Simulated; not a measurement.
Method: DFT PBE, scalar-relativistic, plane waves, PAW. Settings: cutoff 420 eV, Γ-centred meshes spaced at most about 0.3 Å⁻¹, and about 0.25 Å⁻¹ or finer for metals (2π included), Gaussian smearing. No spin polarisation.

Each guess is relaxed in cell and atoms at zero pressure, on a coarse mesh first where it starts far from rest and then on a converged one. The steps can't lower the symmetry of the start, but it can rise. Energies are static (0 K, no zero-point motion).

Two unrelaxed guesses for Zn₃SO₂:

A.

```
CELL_PARAMETERS angstrom
3.43143 0.00000 0.00000
-1.71571 2.97170 0.00000
0.00000 0.00000 8.40525
ATOMIC_POSITIONS crystal
Zn 0.33333 0.66667 0.16667
Zn 0.00000 0.00000 0.50000
Zn 0.66667 0.33333 0.83333
S 0.00000 0.00000 0.00000
O 0.66667 0.33333 0.33333
O 0.33333 0.66667 0.66667
```

B.

```
CELL_PARAMETERS angstrom
3.43143 0.00000 0.00000
-1.71571 2.97170 0.00000
0.00000 0.00000 8.40525
ATOMIC_POSITIONS crystal
Zn 0.66667 0.33333 0.33333
Zn 0.33333 0.66667 0.66667
Zn 0.00000 0.00000 0.00000
S 0.00000 0.00000 0.50000
O 0.66667 0.33333 0.83333
O 0.33333 0.66667 0.16667
```

Problem. Do they relax into the same structure? If not, which is lower?

Solution. Yes. Both fall into one structure. A: P-3m1 at 14.3 Å³/atom → P-3m1 at 12.2 Å³/atom; B: P-3m1 at 14.3 Å³/atom → P-3m1 at 12.2 Å³/atom. Conventional cell: a = 3.262 Å, c = 7.933 Å. Zn on a site of symmetry 3m has 3 O at 2.24 Å and 3 S at 2.45 Å; Zn on a site of symmetry -3m is surrounded by 6 O at 2.23 Å; around S lie 6 Zn at 2.45 Å; O is surrounded by 6 Zn at 2.23–2.24 Å.

```
Zn S O
1.0
     3.26206    0.00000    0.00000
    -1.63103    2.82503    0.00000
     0.00000    0.00000    7.93305
Zn S O
3 1 2
Direct
  0.66667 0.33333 0.30235
  0.33333 0.66667 0.69765
  0.00000 0.00000 0.00000
  0.00000 0.00000 0.50000
  0.66667 0.33333 0.85035
  0.33333 0.66667 0.14965
```

Ends held by symmetry can be saddle points. This end isn't the lowest form computed: that has S and O ordered on zinc blende sites, space group P3m1 (No. 156) and lies 214 meV/atom below it. Some structure types and database cells were kept out of the candidates from the start, so a known form may be missing.
